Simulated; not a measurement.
Level of theory: DFT PBE, scalar-relativistic, plane waves, PAW. All cells share a 420 eV cutoff and Γ-centred k meshes spaced at most about 0.3 Å⁻¹ (about 0.25 or finer for metals, 2π included). No spin polarisation.

All energies are static (0 K, no zero-point motion).

Two relaxed structures of ZrMo2C3:

1. Space group P-3m1 (No. 164), trigonal, a = 3.149 Å, c = 7.790 Å. Zr has 6 C at 2.30 Å, 6 Zr at 3.15 Å and 6 Mo at 3.19 Å; Mo has 6 C at 2.19–2.22 Å, 9 Mo at 3.12–3.15 Å and 3 Zr at 3.19 Å; C on a site of symmetry 3m is surrounded by 3 Mo at 2.19 Å and 3 Zr at 2.30 Å; C on a site of symmetry -3m has 6 Mo at 2.22 Å.

2. Space group I4/mmm (No. 139), tetragonal, a = 3.172 Å, c = 13.332 Å. Zr is surrounded by 6 C at 2.24–2.29 Å, 8 Mo at 3.15 Å and 4 Zr at 3.17 Å; Mo is surrounded by 6 C at 2.17–2.24 Å and 4 Zr at 3.15 Å; C on a site of symmetry 4mm is surrounded by 5 Mo at 2.17–2.24 Å and 1 Zr at 2.29 Å; C on a site of symmetry 4/mmm is surrounded by 2 Mo at 2.21 Å and 4 Zr at 2.24 Å.

Problem. Which arrangement of the elements on these sites is preferred, and by what margin?

Solution. Cell 1 is lower, by 50 meV/atom. The two share one framework of sites and differ in which element sits where. Cell 1 has Zr and Mo ordered on rock salt sites, space group P-3m1 (No. 164), 11.2 Å³/atom and no gap on its mesh; cell 2 has Zr and Mo ordered on rock salt sites, space group I4/mmm (No. 139), 11.2 Å³/atom and no gap. Counting C atoms around Mo and Zr (those within 1.25 times the shortest such distance or 1.15 times the sum of covalent radii, 1.27 where that leaves under three), cell 1 and cell 2 both have Zr 6, Mo 6. Both come from invented guesses. The lowest form computed isn't among them: it has space group R3m (No. 160), 11.2 Å³/atom and lies 90 meV/atom below the best shown.

Cells relaxed within their symmetry can be saddle points.
